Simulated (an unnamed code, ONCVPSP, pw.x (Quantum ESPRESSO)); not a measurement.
# Equation-of-state test of one ONCV potential (Ir (Z = 77))

Ir (Z = 77), optimised norm-conserving Vanderbilt (ONCV), made with ONCVPSP 4.0.1.1 (patched build) (PBE, scalar-relativistic). Core [Kr] 4d10 4f14, reference 5s2 5p6 5d7 (charge +2). Waves: 5s: rc 1.40 bohr, ncon 4, nbas 7, qcut 7.3 1/bohr, 3 projectors, debl 1.3 Ha; 5p: rc 1.75 bohr, ncon 4, nbas 7, qcut 6.6 1/bohr, 1 projector; 5d: rc 2.00 bohr, ncon 3, nbas 7, qcut 6.6 1/bohr, 2 projectors, debl 0.4 Ha. Local part: polynomial inside 1.20 bohr (lpopt 5, dvloc0 0 Ha). Core correction: Teter function, fcfact 3.25, rcfact 1.3.

In the s channel the program set the typed energies aside and used -4.251, 0.250, 1.550 Ha. In the d channel the program set the typed energies aside and used -0.897, 0.250 Ha.

Atomic tests: cutoffs needed: 25 Ha and 56 Ha (the cutoffs (Ha) at which the residual kinetic energy of the hardest occupied pseudo-wave falls to 1 and 0.1 mHa per electron); ghost test: no bound ghost flagged; GHOST(+) flagged for s at 523.1 eV; largest excitation error: +9.9 meV (all-electron minus pseudo) for 5s2 5p6 5d7 6s2, out of 4 test configurations.

Crystal test: diamond Ir in pw.x 7.5, no spin, 8³ k-points, Fermi–Dirac smearing 0.01 Ry, cutoffs 130/520 Ry. The reference is all-electron LAPW (unnamed code) with the same functional, mesh and smearing; V0 and B0 come from Birch–Murnaghan fits to the pressures at five volumes. Errors are pseudo minus all-electron; Δ is the rms difference of the E(V) curves that follow from these fits, minima aligned, over ±6 % about the mean V0. Mesh and smearing are coarse, so the numbers serve the comparison and aren't converged zero-temperature values; the lattice is a test structure that the element need not adopt.

| V (Å³/atom) | P all-electron (GPa) | P pseudo (GPa) |
| --- | --- | --- |
| 20.480 | 11.23 | 3.15 |
| 21.019 | 5.43 | -2.09 |
| 21.558 | 0.45 | -6.57 |
| 22.097 | -3.84 | -10.40 |
| 22.636 | -7.51 | -13.66 |

All-electron: a0 = 5.571 Å (V0 = 21.61 Å³/atom), B0 = 182.3 GPa.

Pseudopotential: mean pressure error (GPa): -7.07; a0 (Å): 5.500; a0 error (%): -1.28; B0 error (%): +9.4; Δ (meV/atom): 34.0. This is a poor potential for the solid.

Task: At the middle volume, how do free energy and pressure move when the wave cutoff is lowered (ecutrho kept at four times it)?

Result:

```tsv
cutoff (Ry)	shift of F (meV/atom)	shift of P (GPa)
58	+30.8	-0.12
78	+12.5	-0.13
104	+6.5	+0.02
```

The run at the middle volume (29 k-points, 11 iterations) took about 4.5 min on one core of a shared host (Neoverse-N1, 64 threads, 124 GiB, load 56).
